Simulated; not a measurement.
Level of theory: DFT PBE, scalar-relativistic, plane waves, PAW. Settings: cutoff 420 eV, Γ-centred meshes spaced at most about 0.3 Å⁻¹, and about 0.25 Å⁻¹ or finer for metals (2π included), Gaussian smearing. No spin polarisation in the final relaxations.

All energies are static (0 K, no zero-point motion). All come from trial cells, and lower structures may exist.

**Question.** These unrelaxed guesses for KHf₂O₂ are each relaxed within their symmetry. Order them by the energy at which they end, lowest first.
A.

```cif
data_structure
_symmetry_space_group_name_H-M 'I4/mmm'
_symmetry_Int_Tables_number 139
_cell_length_a 4.2754
_cell_length_b 4.2754
_cell_length_c 10.0343
_cell_angle_alpha 90.000
_cell_angle_beta 90.000
_cell_angle_gamma 90.000
_cell_volume 183.41
loop_
_atom_site_label
_atom_site_type_symbol
_atom_site_symmetry_multiplicity
_atom_site_Wyckoff_symbol
_atom_site_fract_x
_atom_site_fract_y
_atom_site_fract_z
_atom_site_occupancy
K1 K 2 a 0.00000 0.00000 0.00000 1
Hf1 Hf 4 e 0.50000 0.50000 0.13579 1
O1 O 4 d 0.00000 0.50000 0.25000 1
```

B.

```cif
data_structure
_symmetry_space_group_name_H-M 'I4/mmm'
_symmetry_Int_Tables_number 139
_cell_length_a 3.7038
_cell_length_b 3.7038
_cell_length_c 12.7418
_cell_angle_alpha 90.000
_cell_angle_beta 90.000
_cell_angle_gamma 90.000
_cell_volume 174.79
loop_
_atom_site_label
_atom_site_type_symbol
_atom_site_symmetry_multiplicity
_atom_site_Wyckoff_symbol
_atom_site_fract_x
_atom_site_fract_y
_atom_site_fract_z
_atom_site_occupancy
K1 K 2 a 0.00000 0.00000 0.00000 1
Hf1 Hf 4 e 0.00000 0.00000 0.33300 1
O1 O 4 e 0.00000 0.00000 0.13870 1
```

C.

```cif
data_structure
_symmetry_space_group_name_H-M 'P-3m1'
_symmetry_Int_Tables_number 164
_cell_length_a 3.6557
_cell_length_b 3.6557
_cell_length_c 6.8358
_cell_angle_alpha 90.000
_cell_angle_beta 90.000
_cell_angle_gamma 120.000
_cell_volume 79.12
loop_
_atom_site_label
_atom_site_type_symbol
_atom_site_symmetry_multiplicity
_atom_site_Wyckoff_symbol
_atom_site_fract_x
_atom_site_fract_y
_atom_site_fract_z
_atom_site_occupancy
K1 K 1 a 0.00000 0.00000 0.00000 1
Hf1 Hf 2 d 0.66667 0.33333 0.68663 1
O1 O 2 d 0.66667 0.33333 0.36708 1
```

D.

```cif
data_structure
_symmetry_space_group_name_H-M 'Cmmm'
_symmetry_Int_Tables_number 65
_cell_length_a 7.9654
_cell_length_b 8.0732
_cell_length_c 3.8563
_cell_angle_alpha 90.000
_cell_angle_beta 90.000
_cell_angle_gamma 90.000
_cell_volume 247.99
loop_
_atom_site_label
_atom_site_type_symbol
_atom_site_symmetry_multiplicity
_atom_site_Wyckoff_symbol
_atom_site_fract_x
_atom_site_fract_y
_atom_site_fract_z
_atom_site_occupancy
K1 K 2 a 0.00000 0.00000 0.00000 1
Hf1 Hf 4 i 0.50000 0.75000 0.00000 1
O1 O 4 h 0.22600 0.00000 0.50000 1
```

**Answer.** B (ends in I4/mmm, 0 meV/atom), C (ends in P-3m1, 194 meV/atom), A (ends in I4/mmm, 0.38 eV/atom), D (ends in Cmmm, 0.56 eV/atom).

These runs have no spin–orbit coupling, which can matter for Hf. In I4/mmm at 17.3 Å³/atom, P-3m1, I4/mmm at 16.9 Å³/atom, Cmmm an odd number of electrons in the primitive cell allows no gap without spin; a larger cell or a magnetic state could open one. A magnetic state wasn't ruled out in cells without spin, among them P-3m1, I4/mmm at 16.9 Å³/atom. Cells relaxed within their symmetry can be saddle points. Some structure types and database cells were kept out of the candidates from the start, so a known form may be missing.

Cost: 4 of the runs behind this (PBE cell relaxation; inputs of 5 atoms) needed 3.4 to 22 min of wall time each, on one thread of Arm Neoverse V1. Launch command: `dft run input.yaml --threads 1 --pin off --max-ram 2560MiB --backend cpu --events-out ev --progress --plain --runs-dir out`. The hosts were shared, so the times are rough. The program was a development build.
